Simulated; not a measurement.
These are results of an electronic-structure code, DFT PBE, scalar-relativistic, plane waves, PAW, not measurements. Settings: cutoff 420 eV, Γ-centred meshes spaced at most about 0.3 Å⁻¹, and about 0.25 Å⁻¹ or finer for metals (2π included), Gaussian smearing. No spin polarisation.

These are static total energies at zero pressure.

**Question.** Order these relaxed structures of MgPbBr3 by energy, lowest first, with the energy over the lowest of them.
A.

```cif
data_structure
_symmetry_space_group_name_H-M 'Pm-3m'
_symmetry_Int_Tables_number 221
_cell_length_a 5.2796
_cell_length_b 5.2796
_cell_length_c 5.2796
_cell_angle_alpha 90.000
_cell_angle_beta 90.000
_cell_angle_gamma 90.000
_cell_volume 147.16
loop_
_atom_site_label
_atom_site_type_symbol
_atom_site_symmetry_multiplicity
_atom_site_Wyckoff_symbol
_atom_site_fract_x
_atom_site_fract_y
_atom_site_fract_z
_atom_site_occupancy
Mg1 Mg 1 b 0.50000 0.50000 0.50000 1
Pb1 Pb 1 a 0.00000 0.00000 0.00000 1
Br1 Br 3 c 0.00000 0.50000 0.50000 1
```

B.

```cif
data_structure
_symmetry_space_group_name_H-M 'P4/mmm'
_symmetry_Int_Tables_number 123
_cell_length_a 4.2878
_cell_length_b 4.2878
_cell_length_c 10.9573
_cell_angle_alpha 90.000
_cell_angle_beta 90.000
_cell_angle_gamma 90.000
_cell_volume 201.45
loop_
_atom_site_label
_atom_site_type_symbol
_atom_site_symmetry_multiplicity
_atom_site_Wyckoff_symbol
_atom_site_fract_x
_atom_site_fract_y
_atom_site_fract_z
_atom_site_occupancy
Mg1 Mg 1 c 0.50000 0.50000 0.00000 1
Pb1 Pb 1 a 0.00000 0.00000 0.00000 1
Br1 Br 2 g 0.00000 0.00000 0.73956 1
Br2 Br 1 b 0.00000 0.00000 0.50000 1
```

C.

```cif
data_structure
_symmetry_space_group_name_H-M 'P-62m'
_symmetry_Int_Tables_number 189
_cell_length_a 7.8468
_cell_length_b 7.8468
_cell_length_c 5.7447
_cell_angle_alpha 90.000
_cell_angle_beta 90.000
_cell_angle_gamma 120.000
_cell_volume 306.33
loop_
_atom_site_label
_atom_site_type_symbol
_atom_site_symmetry_multiplicity
_atom_site_Wyckoff_symbol
_atom_site_fract_x
_atom_site_fract_y
_atom_site_fract_z
_atom_site_occupancy
Mg1 Mg 1 a 0.00000 0.00000 0.00000 1
Pb1 Pb 1 b 0.00000 0.00000 0.50000 1
Br1 Br 3 g 0.35122 0.00000 0.50000 1
```

**Answer.** A (0 meV/atom), C (626 meV/atom), B (748 meV/atom). Forms: A cubic perovskite type, Pm-3m; C P-62m; B P4/mmm. Counting Br atoms around Mg and Pb (those within 1.25 times the shortest such distance or 1.15 times the sum of covalent radii; the shortest distance is added where it exceeds 1.18 times the sum of covalent radii): A has Mg 6, Pb 12 from 3.7 Å; C has Mg 6 from 4.0 Å, Pb 3; B has Mg 8 from 4.2 Å, Pb 2. B holds Br–Br units of three or more atoms (shortest 2.62 Å) (bonds between like non-metal atoms; other contacts aren't counted). All come from invented guesses.

No dispersion correction is applied, so the spacing and binding between layers, chains or molecules are poorly described (P-62m), and this can change margins and order among such cells. These runs have no spin–orbit coupling, which can matter for Pb. In Pm-3m, P-62m, P4/mmm an odd number of electrons in the primitive cell allows no gap without spin; a larger cell or a magnetic state could open one. Cells relaxed within their symmetry can be saddle points. Some types were kept out of the candidates beforehand, so the set may lack a known form.
